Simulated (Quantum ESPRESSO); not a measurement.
**TiAs: zone-centre phonons under several settings**

```xyz
2
Lattice="0.0000 2.8816 2.8816 2.8816 0.0000 2.8816 2.8816 2.8816 0.0000" Properties=species:S:1:pos:R:3 pbc="T T T"
Ti    0.0000    0.0000    0.0000
As    4.3224    4.3224    4.3224
```

The cell was built by a generator and needn't be a form met in nature.

All runs used Quantum ESPRESSO 7.5; potentials PseudoDojo 0.4.1 SR LDA standard; k mesh 6 × 6 × 6; no spin polarisation; cutoff 1143 eV; occupations cold, width 0.2 eV.

| level | geometry | volume (Å³/atom) | pressure (GPa) | lowest optical mode without the field (cm⁻¹) |
| --- | --- | --- | --- | --- |
| LDA | relaxed at 0 GPa | 22.34 | 0.0 | 304 |
| LDA | relaxed at 2 GPa | 21.85 | 2.0 | 314 |
| LDA | relaxed at 5 GPa | ? | 5.0 | ? |
| LDA | relaxed at 10 GPa | 20.30 | 10.0 | 348 |
| LDA | relaxed at 15 GPa | 19.55 | 15.0 | 366 |

Problem. What stands in the row left open?

Solution. Volume 21.20 Å³/atom; lowest optical mode without the field 328 cm⁻¹.

Caveats: the mesh is thin for the phonons of a metal; the cell is more than 3 GPa from zero pressure, which shifts response properties (some runs); the volume moved by over 15 % at a fixed basis, so the end points are rough (some runs).

For the row left open. Caveat: the k mesh is coarse; the mesh is thin for the phonons of a metal; the cell is more than 3 GPa from zero pressure, which shifts response properties.

Cost: 5 timed runs behind this (LDA phonon) took 5.5 to 6.5 min of wall time each (median 6.3 min), on one thread of Intel Xeon 6975P-C (Granite Rapids). The hosts were shared with other jobs, which can slow a run.
